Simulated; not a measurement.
# Thickness series of a Mg/GaN/TaN junction, part 3 of 6

Aim: the conductance of Mg/GaN/TaN junctions as the barrier thickens. The lower electrode is Mg hcp(0001), the upper one TaN rock salt(111); the barrier is GaN wurtzite(0001) (whole bilayers). In the first transport cell, after relaxation, the nearest pair of electrode and barrier is Mg–N at 2.45 Å, at a slant, at the lower face and Ta–Ga at 2.92 Å, at a slant, at the upper one. All share a net of side 3.19 Å, which strains the lower electrode by +0.0 %, the upper one by +2.1 % and the barrier by -0.9 %, against typed lattice constants near PBE's. The first steps treat the bulk electrodes alone.

PBE DFT, plane waves, PAW files (the session's first sound run).

So far. Step 4 (Relaxation): The largest force component on a free atom ends at 0.024 eV/Å. At one or more of this run's solves the program warned of density in the dipole ramp over its bound, where dipole, forces and levels can be off.

**5. T(E) of the junction**

This step: PBE DFT, plane waves, PAW files; ballistic transmission by layer matching between semi-infinite leads.

System of this step: Mg/GaN/TaN. The cell holds 34 atoms: 11 Mg, 11 N, 4 Ga and 8 Ta. Its edges and angles: a = 3.190 Å, b = 3.190 Å, c = 69.775 Å, α = 90.0°, β = 90.0°, γ = 120.0°. Regions: left electrode, 11 atoms (11 Mg); barrier, 8 atoms (4 N and 4 Ga); right electrode, 15 atoms (8 Ta and 7 N). Vacuum lies along c.

The relaxed core is set between ideal electrode layers (this cell holds 8 atomic planes between the electrodes; where that differs from the relaxed slab, whole periods were copied in or cut out without a new relaxation), which the solver continues as semi-infinite leads. A wide energy window on a coarse mesh (12×12) shows where the Fermi level lies against the barrier's bands; the projected density of states shows how far the metals' states reach in.

The input, input.yaml:

```yaml
crystal:
  lattice:
    - [3.19, 0.0, 0.0]
    - [-1.595, 2.7626210381, 0.0]
    - [0.0, 0.0, 69.7747590121]
  atoms:
    - { symbol: Mg, position: [0.0, 0.0, 0.1003228116] }
    - { symbol: Mg, position: [0.33333333, 0.66666667, 0.1373673031] }
    - { symbol: Mg, position: [0.0, 0.0, 0.1744117946] }
    - { symbol: Mg, position: [0.33333333, 0.66666667, 0.2114562862] }
    - { symbol: Mg, position: [0.0, 0.0, 0.2485007777] }
    - { symbol: Mg, position: [0.33333333, 0.66666667, 0.2855452692] }
    - { symbol: Mg, position: [0.0, 0.0, 0.3225897607] }
    - { symbol: Mg, position: [0.33333333, 0.66666667, 0.3596342523] }
    - { symbol: Mg, position: [0.0, 0.0, 0.3966787438] }
    - { symbol: Mg, position: [0.33333333, 0.66666667, 0.4337232353] }
    - { symbol: Mg, position: [0.0, 0.0, 0.4697610851] }
    - { symbol: "N", position: [0.33333333, 0.66666667, 0.4928177637] }
    - { symbol: Ga, position: [0.66666667, 0.33333333, 0.5041855289] }
    - { symbol: "N", position: [0.66666667, 0.33333333, 0.5320701534] }
    - { symbol: Ga, position: [0.33333333, 0.66666667, 0.5419079375] }
    - { symbol: "N", position: [0.33333333, 0.66666667, 0.5698705255] }
    - { symbol: Ga, position: [0.66666667, 0.33333333, 0.5797115591] }
    - { symbol: "N", position: [0.66666667, 0.33333333, 0.6076914308] }
    - { symbol: Ga, position: [0.33333333, 0.66666667, 0.6184252984] }
    - { symbol: Ta, position: [0.66666667, 0.33333333, 0.650852513] }
    - { symbol: "N", position: [0.0, 0.0, 0.6684284959] }
    - { symbol: Ta, position: [0.33333333, 0.66666667, 0.6862168569] }
    - { symbol: "N", position: [0.66666667, 0.33333333, 0.7040052178] }
    - { symbol: Ta, position: [0.0, 0.0, 0.7217935788] }
    - { symbol: "N", position: [0.33333333, 0.66666667, 0.7395819398] }
    - { symbol: Ta, position: [0.66666667, 0.33333333, 0.7573703007] }
    - { symbol: "N", position: [0.0, 0.0, 0.7751586617] }
    - { symbol: Ta, position: [0.33333333, 0.66666667, 0.7929470227] }
    - { symbol: "N", position: [0.66666667, 0.33333333, 0.8107353836] }
    - { symbol: Ta, position: [0.0, 0.0, 0.8285237446] }
    - { symbol: "N", position: [0.33333333, 0.66666667, 0.8463121055] }
    - { symbol: Ta, position: [0.66666667, 0.33333333, 0.8641004665] }
    - { symbol: "N", position: [0.0, 0.0, 0.8818888275] }
    - { symbol: Ta, position: [0.33333333, 0.66666667, 0.8996771884] }
kpoints:
  mp_grid: { grid: [12, 12, 1] }
scf:
  occupations: { method: fermi_dirac, width: 0.1 }
  max_iter: 150
hamiltonian:
  xc: pbe
output:
  transmission:
    kmesh: [12, 12]
    e_range: [-2, 3]
    de: 0.1
    leads: [[4, 6], [26, 28]]
  dos: { projected: true, e_range: [-6, 5], de: 0.05 }
  write_potential: true
  write_density: true
  volumetric_format: npy
  elf: true
```

On the command line:

```console
$ dft run input.yaml --threads 4 --pin off --max-ram 12288MiB --backend cpu --events-out ev --progress --plain --runs-dir out
```

Numbers of over 12 decimals in the logs are rounded to 6 here.

The log of the run:

```text
[...]
Crystal: 34 atoms, lattice volume = 614.908 Å³
Basis set: ecut = 420 eV, 12161 PW (Γ)
Bands: 195, of which v1, the nominal top of the filled ones, is band 161 counted from 1 (160 counted from 0)
Symmetry: 6 space group operations
[...]
k-points: 19 of 144 (time reversal used)
[...]
SCF iter   1: F=—  HF=-119990.940217 eV  |F-HF|=—  |Δ(HF+E_count)|=         —  Δρ=1.83e-2  dr2=1.18e3  ethr=1.77e-3  ⟨swp⟩=9.9  Hψ=18525  notcnv=0  defer=17
[...]
SCF iter  10: F=-119988.642090 eV  HF=-119988.642090 eV  |F-HF|=5.73e-8  |Δ(HF+E_count)|=  9.90e-10  Δρ=1.32e-6  dr2=6.80e-8  ethr=3.12e-11  ⟨swp⟩=3.0  Hψ=6743  notcnv=0
SCF 1 converged in 10 iterations: F = -119988.642090 eV  dr2 = 6.80e-8
[...]
transmission: 131 of 1292 steps passed
transmission: 261 of 1292 steps passed
[...]
transmission: 1292 of 1292 steps passed
WARN: The output density's exchange-correlation potential varies sharply where the density is thin. Do not read a vacuum level from v_tot or v_xc, or from such a field of the output density. On a cell that repeats whose density bears no net charge and no dipole along the vacuum's axis use v_es (v_loc + v_h of the components); under efield.dipole_correction with no amplitude use v_es + v_field, which holds any externa [...]
SCF converged after 10 iterations
Free energy (F): -119988.642090 eV
[...]
Internal energy: -119988.208175 eV  (E = F + TS)
E sigma→0 (E₀):  -119988.425132 eV
Entropy (-TS):   -0.433916 eV (-12.762 meV/atom)
Fermi energy:    9.189926 eV
[...]
--- Band table (eV; the first three rows and the last of 19) ---
  k-point 0: bands = [... 157 lower, 7.7672, 7.8967, 7.9697, 7.9697, 8.0439, 8.3447, 8.4822, 8.7011, ... 30 higher]
  k-point 1: bands = [... 157 lower, 7.7110, 8.0071, 8.1017, 8.1622, 8.2829, 8.5017, 8.6242, 8.6857, ... 30 higher]
  k-point 2: bands = [... 157 lower, 8.0829, 8.1691, 8.3975, 8.5495, 8.6611, 8.8235, 8.9724, 9.0727, ... 30 higher]
  k-point 18: bands = [... 157 lower, 8.9726, 9.0583, 9.0941, 9.1737, 9.2189, 9.2213, 9.3074, 9.4284, ... 30 higher]
--- Transmission ---
  basis      : 85 plane waves across, 68 finite elements along
  points     : 19, standing for a mesh of 12 x 12
  energies   : 51 from -2.000000 to 3.000000 eV about the Fermi level, 0.100000 eV apart; the leads are filled to 0.000000 eV, and channels, transmission and decay are at 0.000000 eV
  crystal 0  : Mg2, at the sites [4, 6], period 5.1695 Å, over 25.85 Å; its Hamiltonian steps by up to 24.3 meV
    offset         : up to 0.0000 Å between an atom of the period and one for which it stands
    channels       : 8.402778e-1 a spin
    conductance    : none, the energies end too early or step too widely for 300 K: set another output.transmission.e_range or a lower de, or, where they end at an eighth of basis.ecutwfc, a higher one
    slowest decay  : 0.0144 /Å at (0.2500, 0.0833)
  crystal 1  : Ta1N1, at the sites [26, 28], period 2.4824 Å, over 17.38 Å; its Hamiltonian steps by up to 30.4 meV: too much for a lead, lay more layers or, if its atoms are ordered, name the step of that order
[...]
channels       : 1.875000e0 a spin
[...]
junction   : crystal 0 to crystal 1, 19.33 to 52.74 Å
    transmission   : 1.551233e-2 a spin
[...]
```

Wall time 2.7 min (4 threads of Arm Neoverse V2, shared host); peak memory 4 GiB.

This run has no spin polarisation although its electron count is odd.

Numbers from this step:

* free energy: -119988.6421 eV
* Fermi energy: 9.190 eV
* level to which the leads are filled: 0 eV from the Fermi level
* transmission at the Fermi level (a spin, zone mean): 0.01551
* channels of the lower lead: 0.8403
* channels of the upper lead: 1.875
* potential step in the lower lead: 24.3 meV
* potential step in the upper lead: 30.4 meV

One spin. The transmission, zone mean by energy, zero at the Fermi level:

energy (eV), transmission, zone mean and a bar:
```
    -2.00      0.013 ##
    -1.90      0.017 ###
    -1.70      0.004 
    -1.60      0.002 
    -1.50      0.001 
    -1.30      0.001 
    -1.20      0.001 
    -1.10      0.002 
    -0.90      0.008 #
    -0.80      0.008 #
    -0.60      0.012 ##
    -0.50      0.012 ##
    -0.40      0.011 ##
    -0.20      0.013 ##
    -0.10      0.014 ##
     0.00      0.016 ##
     0.20      0.021 ###
     0.30      0.025 ####
     0.40      0.029 #####
     0.60      0.023 ####
     0.70      0.022 ####
     0.80      0.023 ####
     1.00      0.023 ####
     1.10      0.029 #####
     1.20      0.037 ######
     1.40      0.053 #########
     1.50      0.073 ############
     1.60      0.061 ##########
     1.80      0.100 ################
     1.90      0.088 ##############
     2.10      0.104 #################
     2.20      0.115 ###################
     2.30      0.116 ###################
     2.50      0.158 ##########################
     2.60      0.123 ####################
     2.70      0.127 #####################
     2.90      0.150 #########################
     3.00      0.182 ##############################
```

One spin. The open channels, zone mean by energy, zero at the Fermi level:

| energy (eV) | lower lead | upper lead |
| --- | --- | --- |
| -2.00 | 0.882 | 1.16 |
| -1.90 | 0.965 | 1.24 |
| -1.70 | 1.05 | 1.33 |
| -1.60 | 1.04 | 1.28 |
| -1.50 | 1 | 1.38 |
| -1.30 | 1 | 1.42 |
| -1.20 | 1.05 | 1.5 |
| -1.10 | 1.01 | 1.42 |
| -0.90 | 1.01 | 1.62 |
| -0.80 | 0.882 | 1.71 |
| -0.60 | 0.771 | 1.79 |
| -0.50 | 0.757 | 1.71 |
| -0.40 | 0.840 | 1.83 |
| -0.20 | 0.924 | 1.79 |
| -0.10 | 0.965 | 1.75 |
| 0.00 | 0.840 | 1.88 |
| 0.20 | 0.924 | 1.97 |
| 0.30 | 0.896 | 1.97 |
| 0.40 | 0.812 | 1.72 |
| 0.60 | 1.23 | 2.06 |
| 0.70 | 1.27 | 2.31 |
| 0.80 | 1.35 | 2.47 |
| 1.00 | 1.35 | 2.39 |
| 1.10 | 1.23 | 2.60 |
| 1.20 | 1.23 | 2.64 |
| 1.40 | 1.27 | 3.08 |
| 1.50 | 1.23 | 3.27 |
| 1.60 | 1.26 | 3.31 |
| 1.80 | 1.30 | 3.52 |
| 1.90 | 1.30 | 3.52 |
| 2.10 | 1.34 | 3.67 |
| 2.20 | 1.34 | 3.69 |
| 2.30 | 1.47 | 3.52 |
| 2.50 | 1.55 | 3.27 |
| 2.60 | 1.51 | 2.92 |
| 2.70 | 1.49 | 2.71 |
| 2.90 | 1.65 | 2.71 |
| 3.00 | 1.44 | 2.71 |

Transmission over k1 and k2. At 0.0000 eV from the Fermi level; zeros and values more than six decades under the largest are shown at that floor.

log10 of the mean of each cell; the least values stand at a floor. Values, 12 rows by 12 columns:
```
-2.7 -6.4 -2.3 -3.8 -3.8 -2.3 -6.4 -2.7 -2.6 -6.4 -6.4 -2.6
-6.4 -2.3 -2.0 -6.4 -6.4 -6.4 -2.0 -2.3 -6.4 -6.4 -3.1 -6.4
-4.9 -3.8 -6.4 -3.3 -2.7 -2.7 -3.3 -6.4 -3.8 -4.9 -6.4 -6.4
-6.4 -3.8 -6.4 -2.7 -1.8 -1.5 -1.8 -2.7 -6.4 -3.8 -6.4 -2.6
-2.7 -2.3 -6.4 -2.7 -1.5 -0.7 -0.7 -1.5 -2.7 -6.4 -2.3 -2.7
-2.4 -6.4 -2.0 -3.3 -1.8 -0.7 -0.4 -0.7 -1.8 -3.3 -2.0 -6.4
-2.7 -2.7 -2.3 -6.4 -2.7 -1.5 -0.7 -0.7 -1.5 -2.7 -6.4 -2.3
-6.4 -2.6 -6.4 -3.8 -6.4 -2.7 -1.8 -1.5 -1.8 -2.7 -6.4 -3.8
-4.9 -6.4 -6.4 -4.9 -3.8 -6.4 -3.3 -2.7 -2.7 -3.3 -6.4 -3.8
-6.4 -6.4 -3.1 -6.4 -6.4 -2.3 -2.0 -6.4 -6.4 -6.4 -2.0 -2.3
-2.7 -2.6 -6.4 -6.4 -2.6 -2.7 -6.4 -2.3 -3.8 -3.8 -2.3 -6.4
-2.4 -2.7 -6.4 -4.9 -6.4 -2.7 -2.4 -2.7 -6.4 -4.9 -6.4 -2.7
```
Columns: k1 (b1) from -0.5 to 0.417; rows upwards: k2 (b2) from -0.5 to 0.417.

Open channels of the lower lead over k1 and k2. At 0.0000 eV from the Fermi level.

Ten even steps from '_' (0.00) to '@' (3.00):
```
**__--------__****____**
__----______----____@@__
----__--------__----____
__--__----------__--__**
**--__------------__--**
**__------------------__
****--__------------__--
__**__--__----------__--
--____----__--------__--
____@@____----______----
****____****__--------__
****__--__******__--__**
```
Columns: k1 (b1) from -0.5 to 0.417; rows upwards: k2 (b2) from -0.5 to 0.417.

Open channels of the upper lead over k1 and k2. At 0.0000 eV from the Fermi level.

Ten even steps from '_' (1.00) to '@' (3.00):
```
____++____++______++++__
__++++++__++++++__++@@++
++__++@@@@@@@@++__++++++
______@@@@@@@@@@________
__++++@@@@@@@@@@@@++++__
____++@@@@@@@@@@@@@@++__
____++++@@@@@@@@@@@@++++
__________@@@@@@@@@@____
++++++++__++@@@@@@@@++__
__++@@++__++++++__++++++
____++++______++____++__
______++__________++____
```
Columns: k1 (b1) from -0.5 to 0.417; rows upwards: k2 (b2) from -0.5 to 0.417.

Projected DOS an atom over height of the atomic layer and energy from the Fermi level. Layers: Mg Mg Mg Mg Mg Mg Mg Mg Mg Mg Mg N Ga N Ga N Ga N Ga Ta N Ta N Ta N Ta N Ta N Ta N Ta N Ta; projections on atoms miss part of the total, and the computed bands can run out at the top of the range; a column is the mean of 3 neighbouring layers, the last of those left over.

Ten even steps from '0' (0.01 states/eV) to '9' (1.71 states/eV), each cell a mean:
```
000120274749
000010363548
000000373649
000000342438
000000232327
000000232326
010000221216
000000121218
100000121219
110000111217
111000111117
111001111114
111103311112
111103310101
111224110001
111223000000
111335000000
111334000000
111223000000
111222112110
000122222231
011111333242
```
Columns: height of the atomic layer (Å) from 9.58 to 62.8 (not evenly spaced); rows upwards: energy from the Fermi level (eV) from -6 to 2.5.

ELF in the ca plane at fractional y = 0.667, with atoms of Mg and N and Ga and Ta within 0.2 Å of it. It is the smooth field of the valence electrons, not physical close to the nuclei.

Ten even steps from '0' (0.04) to '9' (0.82), each cell a mean:
```
56652000256654556630000122221246774100122211
66652000256665566630000122221246774200112221
13564211466410136752002565421124542112565321
10467656665013203764226999852012211126999841
41267777773043421664249955972001200027946961
41267777772143421664249954873001100027935961
20367666674023302664237999962001211126999851
03565212466310026752013676521124432113576421
```
Columns run along c (16.0 Å, from fractional 0.37 to 0.60 of the cell), rows up along a (3.2 Å). Atoms in or near the plane, at fractional coordinates: Mg at (0.43, 0.33), N at (0.49, 0.33), Ga at (0.54, 0.33), N at (0.57, 0.33).

Electrostatic potential energy in the ca plane at fractional y = 0.667, with atoms of Mg and N and Ga and Ta within 0.2 Å of it. With pseudopotentials it is smooth inside the atoms' cores, unlike the true potential.

Values in eV, 5 rows by 16 columns, each cell a mean:
```
  6   4  10   9  10   7   2   7   0   6   9   9  10   3   3  10
  8   6  10   5   8   8   5   8   3   7   7   3   9   5   6  10
 10  10   8 -24  -7  10   9 -12  -6  10  -3 -13  -3 -19  10   5
 11  11   7 -33 -12  10  10 -21 -12  10  -5 -14  -9 -30  10   4
  9   8   9  -2   4   9   7   5   4   9   4  -4   7   3   8   9
```
Columns run along c (16.0 Å, from fractional 0.38 to 0.61 of the cell; values clipped at the 3rd and 97th percentile), rows up along a (3.2 Å). Atoms in or near the plane, at fractional coordinates: Mg at (0.43, 0.33), N at (0.49, 0.33), Ga at (0.54, 0.33), N at (0.57, 0.33).

Valence density in the ca plane at fractional y = 0.667, with atoms of Mg and N and Ga and Ta within 0.2 Å of it. It is the smooth field of the valence electrons, not physical close to the nuclei.

Ten steps, logarithmic in the rise over the least value, from '0' (0 e/Å³) to '9' (29 e/Å³), each cell a mean:
```
00000000000000000000000001110001111000001110
00000000000000000000000001110001111000001110
00000000000000000000000011110001111000111110
20000000000024300000001233210000134311233210
62000000000168730000001455410000279732455310
72000000000169830000001455410000389732455310
30000000000025400000001234210000145311343210
00000000000000000000000111110000111100112100
```
Columns run along c (16.0 Å, from fractional 0.37 to 0.60 of the cell), rows up along a (3.2 Å). Atoms in or near the plane, at fractional coordinates: Mg at (0.43, 0.33), N at (0.49, 0.33), Ga at (0.54, 0.33), N at (0.57, 0.33).

At the Fermi level the transmission is 0.016, as a zone mean for one spin on this coarse mesh. At the Fermi level the layers of this cell's barrier hold from 0.017 to 0.11 states an eV and atom. In the worse lead the potential repeats within 30 meV, which the program flags as too much for a lead, so G carries that doubt.

(Part 3 of 6 ends here.)

[Logs are printed without paths, hosts, clocks, repeated set-up lines and the standing remarks that a program may print on its own settings, such as how far it seeks lower states.]

[Hosts, paths, dates, database ids (printed as entryN), source tags and the programs' standing remarks are cut or masked in the printed files.]
